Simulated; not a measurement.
Li started in the widest void in rocksalt LiF, 65 atoms, charge +1

All numbers come from an electronic-structure code (PAW, plane waves, no spin–orbit coupling) at the single k point (¼, ¼, ¼) without its symmetry partners. The atoms were relaxed with PBEsol in a fixed cell; other functionals are single points on those atoms unless said otherwise. The valence top and gap of the host come from its small cell on a dense mesh, with the band extrema sought between the mesh points, lined up by the mean potential, PBEsol gap 9.05 eV, HSE06 gap 11.54 eV. The charge correction uses an assumed dielectric constant of 9.0.

Cell: a = 8.015 Å, b = 8.015 Å, c = 8.015 Å, α = 90.00°, β = 90.00°, γ = 90.00°.

Nearest atoms after relaxation, from the placed atom (for vacancies from the middle of the vacant sites): F at 1.73 Å, F at 1.74 Å, F at 1.74 Å, F at 1.74 Å, Li at 2.13 Å, Li at 2.13 Å, Li at 2.13 Å, Li at 2.13 Å.

Chemical potentials μ are those of reference phases of the elements at zero temperature by the same functional (the usual solids, diamond for C, grey Sn, and the molecules H2, N2, O2, F2, Cl2, Br2 and S8).

| functional | E(defect) − E(host) − Σ nμ + q·E_VBM (eV) | monopole (eV) | alignment (eV) | formation energy at E_F = VBM (eV) | moment (μB) | wall time, shared host |
| --- | --- | --- | --- | --- | --- | --- |
| PBEsol | -4.41 | 0.28 | 0.08 | -4.05 | 0 (no spin) | 4 s on NVIDIA GB300 (relaxation) |

(1) Estimate the formation energy and moment that HSE06 gives on these atoms.

(2) How does the monopole term follow by hand for this cubic cell?

HSE06 one-electron levels near the gap (the ten most localised at most), from the host's valence top, not corrected for the charge's images:

| level (eV) | spin | filling | atoms sharing it | element of the atom with most weight |
| --- | --- | --- | --- | --- |
| -0.01 | both | 2.00 | 28.6 | spread |
| -0.01 | both | 2.00 | 28.6 | spread |

All elements are taken at their own reference at once; growth conditions shift these energies, within the limits that competing phases set.

One k point and a cell of this size can leave errors of several tenths of an eV in such numbers.

Results:

(1) -5.67 eV at E_F = VBM (-6.03 eV before the monopole term 0.28 eV and the alignment 0.08 eV), moment 0 (no spin).

(2) q²·α·e²/(4πε₀)/(2εL) with the Madelung constant α = 2.837 and e²/4πε₀ = 14.40 eV·Å: 1 × 2.837 × 14.40 / (2 × 9.0 × 8.015) = 0.28 eV.
